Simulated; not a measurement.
# MnPd, a known structure type with other elements, at an estimated volume

```xyz
4
Lattice="3.7955 0.0000 0.0000 0.0000 3.7955 0.0000 0.0000 0.0000 3.2702" Properties=species:S:1:pos:R:3 pbc="T T T"
Mn    0.0000    0.0000    0.0000
Pd    0.0000    1.8977    1.6351
Pd    1.8977    0.0000    1.6351
Mn    1.8977    1.8977    0.0000
```

Single point with r2SCAN, no spin polarisation. Cutoff 500 eV, PAW datasets, 7×7×8 Γ-centred k mesh, tetrahedron filling.

Problem. Are the atoms at rest?

Solution. The forces vanish by the symmetry of the sites.

Problem. What is the formation energy?

Solution. 0.74 eV an atom against the elements' usual phases (free molecules for gases, crystals otherwise, with no correction for O₂ or N₂), so at this geometry it isn't bound against them. Relaxing would lower it.

Problem. What does the stress say?

Solution. The pressure is 24.0 GPa (compression positive), so with the atoms held at these fractions the cell would first expand. The principal stresses 15.4, 15.4, 41.2 GPa differ, so its shape would change too.

Problem. Which element gives electrons and which takes them?

Solution. Bader charges in e: Mn +0.55, Pd -0.55. In the mean Mn gives up most and Pd takes most.

Problem. What happens at the Fermi level?

Solution. It is a metal, with about 8.2 states/eV a cell as the mean within 0.25 eV of the Fermi level, mostly Mn d (79 %) and Pd d (16 %).

Origin: a known structure type with other elements, at an estimated volume, so it need not be a known compound. Caveats: empty levels are not fully converged; no spin polarisation, so a magnetic state may lie lower; atoms or cell far from equilibrium; forces and stress under tetrahedra may miss the slope of the energy.

Cost: the run behind this (4 atoms in its input) took 43 s (wall time) on one thread of Intel Xeon 6975P-C (Granite Rapids). Launch command: `dft run input.yaml --threads 1 --pin off --max-ram 2560MiB --backend cpu --events-out ev --progress --plain --runs-dir out`. The host was shared, and the program was a development build.
